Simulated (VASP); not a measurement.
RbCl: single point with PBE

The system is RbCl.

```
Rb Cl
1.0
     0.00000    3.11738    3.36140
     3.11738    0.00000    3.36140
     3.11738    3.11738    0.00000
Rb Cl
1 1
Direct
  0.00000 0.00000 0.00000
  0.50000 0.50000 0.50000
```

The cell was built by a generator and needn't be a form met in nature.

The cell isn't the ideal one: epitaxial_xy strain -5.7%.

```
Program                : VASP 6.6.1
Task                   : single point
Functional             : PBE
Potentials or basis    : VASP PAW PBE potentials, release 64 (Rb_sv, Cl)
Cutoff                 : 520 eV
k mesh                 : 6 × 6 × 6
Occupations            : fermi-dirac, width 0.02 eV
Spin                   : no spin polarisation
Dipole correction      : no
Further INCAR settings : ALGO = Normal; EDIFF = 1e-06; NBANDS = 15
```

```yaml
Pressure: 3.2 GPa
Band_gap_on_the_k_mesh: 5.20 eV, direct
```

Stress tensor (GPa, compression positive):
```
4.47 0.00 0.00
0.00 4.47 0.00
0.00 0.00 0.72
```

Levels at points of the mesh, in eV from the valence-band top:
| k point | band 4 | band 5 | band 6 | band 7 | band 8 | band 9 | band 10 | band 11 | band 12 | band 13 |
| --- | --- | --- | --- | --- | --- | --- | --- | --- | --- | --- |
| (0.00, 0.00, 0.00) | -7.83 | -7.81 | -0.13 | 0.00 | 0.00 | 5.20 | 7.67 | 8.17 | 8.17 | 8.88 |
| (0.50, 0.00, 0.00) | -7.81 | -7.73 | -1.06 | -0.49 | -0.48 | 7.97 | 8.21 | 10.37 | 10.51 | 11.42 |
| (0.50, 0.50, 0.00) | -7.94 | -7.94 | -0.47 | -0.07 | -0.07 | 6.14 | 8.42 | 9.91 | 10.11 | 10.72 |
| (0.50, 0.00, 0.50) | -8.02 | -7.93 | -0.27 | -0.23 | -0.09 | 6.06 | 8.41 | 10.25 | 10.35 | 10.82 |

Run time: 30 s on 1 thread of Intel(R) Xeon(R) Platinum 8259CL CPU @ 2.50GHz (Skylake/Cascade Lake), on a shared host, peak memory 0.2 GiB.
